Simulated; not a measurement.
**VF2, single run**

Input:

```yaml
crystal:
  lattice:
    - [5.01477612, 0.0, 0.0]
    - [0.0, 5.01477612, 0.0]
    - [0.0, 0.0, 3.29647149]
  atoms:
    - { symbol: V, position: [0.0, 0.0, 0.0], spin: 2.0 }
    - { symbol: V, position: [0.5, 0.5, 0.5], spin: 2.3 }
    - { symbol: F, position: [0.304, 0.304, 0.0] }
    - { symbol: F, position: [0.696, 0.696, 0.0] }
    - { symbol: F, position: [0.804, 0.196, 0.5] }
    - { symbol: F, position: [0.196, 0.804, 0.5] }
kpoints:
  mp_grid: { grid: [4, 4, 6], shift: [0, 0, 0] }
scf:
  occupations: { method: fermi_dirac, width: 0.0789 }
  max_iter: 80
hamiltonian:
  pseudopotentials: { kind: paw }
  xc: lda
  hubbard:
    projectors: all-electron-ortho-atomic
    sites: [{ species: V, l: d, u_eff: 2.33 }]
basis:
  ecutwfc: 420
output:
  forces: true
  stress: true
  eigenvalues: true
```

Launch command:

```bash
dft run input.yaml --threads 1 --pin off --max-ram 2560MiB --backend cpu --events-out ev --progress --plain --runs-dir out
```

Origin of the cell: a known structure type with other elements, at an estimated volume, so it need not be a known compound.

Output:

```
Error: inconsistent input (magnetization.spin_polarized): false but per-atom `spin:`, `per_species`, `initial_magnetization`, `magnetic_field`, or `spin_locking` is set
```

Task: What went wrong?

Result: It holds a moment without spin polarisation: `magnetization` left out; `crystal.atoms[0].spin` typed as 2.0. The program refused the input.

Cost: the run behind this (6 atoms in its input) lasted 0.02 s of wall time on one thread of Intel Xeon Platinum 8488C (Sapphire Rapids). The host was shared, so the time is rough. The program was a development build.
